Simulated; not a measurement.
**LaScO3 — coordination and 17O quadrupole coupling**

Cell: a COD entry whose atoms were relaxed with PBE, the cell held.

Space group Pnma (No. 62); a = 5.7907, b = 8.0945, c = 5.6803 Å.

| site | Wyckoff | site symmetry | x | y | z |
| --- | --- | --- | --- | --- | --- |
| La | 4c | .m. | 0.9553 | 0.2500 | 0.0110 |
| Sc | 4b | -1 | 0.5000 | 0.0000 | 0.0000 |
| O9 | 8d | 1 | 0.2967 | 0.9468 | 0.7035 |
| O17 | 4c | .m. | 0.5336 | 0.2500 | 0.8997 |

One atom of each set is listed.

Level of theory: DFT, r2SCAN, plane waves and PAW, scalar-relativistic, 500 eV cutoff, Γ-centred 4×3×4 k-points, Fermi–Dirac smearing 0.02 eV.

Q(17O) = -25.58 mb.

(1) Order the O environments from the weakest to the strongest quadrupole coupling.
A. O9: 2 Sc at 2.10–2.12 Å, 1 La at 2.41 Å; also 2 La at 2.70–2.89 Å
B. O17: 2 Sc at 2.11 Å, 2 La at 2.38–2.52 Å

## Answers

(1) B (0.535 MHz, η = 0.15), A (1.18 MHz, η = 0.19).

At O9 V_zz stands upright on the plane through its three neighbours (within 8°). Like point charges on the first shell alone (each adding as 1/d³) would give the same order.

Without spin–orbit coupling (the program notes it for La) the gradients can shift by some per cent, and by up to a factor of two, as the program warns.

Timing: the run behind this (20 atoms in its input) took 50 s on one thread of Intel Xeon 6975P-C (Granite Rapids). Command: `dft run input.yaml --threads 1 --pin off --max-ram 3072MiB --backend cpu --events-out ev --progress --plain --runs-dir out`. The host was shared with other jobs. The program was a development build.
